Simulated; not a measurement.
The elements of this relaxed trial crystal are hidden behind letters.

```
lattice vectors (Å)
   4.3982    0.0000    0.0000
   0.0000    4.3982    0.0000
   0.0000    0.0000   18.6314
fractional positions
X 0.0000 0.0000 0.0000
Z 0.0000 0.0000 0.6666
Z 0.5000 0.5000 0.8330
Z 0.5000 0.5000 0.1670
Z 0.0000 0.0000 0.3334
Z 0.5000 0.5000 0.5000
Q 0.5000 0.0000 0.7498
Q 0.0000 0.5000 0.9165
Q 0.5000 0.0000 0.0835
Q 0.0000 0.5000 0.2502
Q 0.5000 0.0000 0.4167
Q 0.0000 0.5000 0.5833
```

All numbers below come from DFT PBE, scalar-relativistic, plane waves, PAW. Settings of the last relaxation (12-atom cell): 420 eV, 8×8×2 k points, Gaussian smearing of 0.10 eV, no spin polarisation.

| Quantity | Value |
| --- | --- |
| Space group | P-4m2 (No. 115) |
| Conventional cell | a = 4.398 Å, c = 18.631 Å |
| Volume per atom | 30.03 Å³ |
| Density | 5.10 g/cm³ |
| Energy over the elements | −0.17 eV/atom |
| Gap on the 8×8×2 mesh of the 12-atom cell | 0 eV (the bands meet within 0.015 eV) |

Energies are uncorrected and count from the elements' standard states at the same level.

Problem. X is a p-block element of period 3, Z is a p-block element of period 4 and Q is a p-block element of period 5. Which elements are they?

Solution. X = Al, Z = Ga, Q = Sb, so the formula is AlGa5Sb6. Density times volume gives a mean mass of 5.10 × 30.03/1.6605 = 92.2 u per atom, and this set has 92.2 u. Around Al lie 4 Sb at 2.69 Å; Ga on a site of symmetry 2mm has 4 Sb at 2.69 Å; Sb on its first site is surrounded by 4 Ga at 2.69 Å; 4 more sites not described. Other sets within the hints have nearly the same mass, so mass alone doesn't settle it; this one was computed.

These runs have no spin–orbit coupling, which can matter for Sb. The zero gap may come from the functional, which often closes small gaps. Symmetry constrained the relaxation, so the result can be a saddle point.

Wall time of the runs with 12 atoms in the input, where recorded: PBE single point, 15 s; PBE cell relaxation (3 runs), 2.4 to 11 min each. They ran on one thread of Arm Neoverse V2. Launch command: `dft run input.yaml --threads 1 --pin off --max-ram 2560MiB --backend cpu --events-out ev --progress --plain --runs-dir out`. The times give a sense of scale, and aren't a controlled comparison. The hosts were shared, and the program was a development build.
